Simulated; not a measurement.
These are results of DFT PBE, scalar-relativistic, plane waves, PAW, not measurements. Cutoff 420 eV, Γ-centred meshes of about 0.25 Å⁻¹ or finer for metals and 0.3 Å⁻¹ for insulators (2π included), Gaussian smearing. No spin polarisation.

Temperature and zero-point effects are left out.

Two forms of GaS5 were relaxed alike.

A. Space group P6/mmm (No. 191), hexagonal, a = 5.451 Å, c = 4.941 Å. Ga has 2 S at 2.47 Å; S on a site of symmetry 3m is surrounded by 1 S at 1.93 Å; S on a site of symmetry 6/mmm has 2 Ga at 2.47 Å.

B. Space group P-3m1 (No. 164), trigonal, a = 7.860 Å, c = 5.388 Å. Ga has 3 S at 2.29 Å; around S on a site of symmetry 2/m lie 2 Ga at 2.29 Å; S on a site of symmetry m has 2 S at 2.10 Å and 1 S at 2.88 Å; S on a site of symmetry -3m is surrounded by 6 S at 2.88 Å.

Question: Which would you expect to be lower, and how large is the difference?

Answer: B is lower, by 17 meV/atom. A has space group P6/mmm (No. 191), 21.2 Å³/atom and no gap on its mesh; B has space group P-3m1 (No. 164), 24.0 Å³/atom and no gap. Counting S atoms around Ga (those within 1.25 times the shortest such distance or 1.15 times the sum of covalent radii), A has Ga 2 and B has Ga 3. A holds S–S pairs (shortest 1.93 Å); B holds S–S units of three or more atoms (shortest 2.10 Å). Even the lower one lies +0.28 eV/atom against the reference forms of the elements (uncorrected), so neither is stable at this level. Both come from trial cells of a structure search, whose lowest cell (I-4, 19.9 Å³/atom) lies 78 meV/atom below the lower of the two.

For metals, differences of a few meV/atom aren't resolved. Weakly bound directions are ill-defined at this level, which has no dispersion term (P6/mmm, P-3m1), and this can change margins and order among such cells. In P6/mmm an odd number of electrons in the primitive cell allows no gap without spin; a larger cell or a magnetic state could open one. Cells relaxed within their symmetry can be saddle points. Some structure types and database cells were kept out of the candidates from the start, so a known form may be missing.

Time and hardware: 3 of the runs behind this (PBE cell relaxation; inputs of 6 to 12 atoms) took 31 s to 3.3 min of wall time each, on one thread of Intel Xeon Platinum 8488C (Sapphire Rapids). Launch command: `dft run input.yaml --threads 1 --pin off --max-ram 2560MiB --backend cpu --events-out ev --progress --plain --runs-dir out`. The hosts were shared, so the times are rough. The program was a development build.
